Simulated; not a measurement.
```yaml
crystal:
  lattice:
    - [4.9222976027, 0.0, 0.0]
    - [0.0, 4.9222976027, 0.0]
    - [0.0, 0.0, 4.9222976027]
  atoms:
    - { symbol: La, position: [0.0, 0.0, 0.0] }
    - { symbol: Pb, position: [0.0, 0.5, 0.5] }
    - { symbol: Pb, position: [0.5, 0.5, 0.0] }
    - { symbol: Pb, position: [0.5, 0.0, 0.5] }
basis:
  ecutwfc: 420
  ecutrho_ratio: 4
kpoints:
  mp_grid: { grid: [4, 4, 4] }
hamiltonian:
  xc: pbe
scf:
  occupations: { method: gaussian, width: 0.05 }
output:
  forces: true
  stress: true
  eigenvalues: true
```

**Question.** What does this input ask for?

**Answer.** It asks for a single-point calculation of LaPb3 with PBE (scalar-relativistic), a cutoff of 420 eV (density cutoff 4 times that), a Γ-centred 4×4×4 mesh and Gaussian smearing of 0.05 eV, without spin polarisation. Forces, stress and eigenvalues are wanted.

**Question.** How large is the problem?

**Answer.** 53 valence electrons, 2325 plane waves at Γ, 48 symmetry operations and 10 irreducible k-points; it took 7 SCF iterations in all.

Launched as:
```sh
dft run input.yaml --threads 4 --pin off --max-ram 7168MiB --backend cpu --events-out ev --progress --plain --runs-dir out
```

**Question.** About how long does the run take on 4 threads of Intel(R) Xeon(R) Platinum 8259CL CPU @ 2.50GHz (Skylake/Cascade Lake) (shared host), and how much memory does it need?

**Answer.** About 1.5 s, with a peak of 0.48 GiB.

The start was a prototype's sites filled with these elements; the Crystallography Open Database holds the compound in this structure.
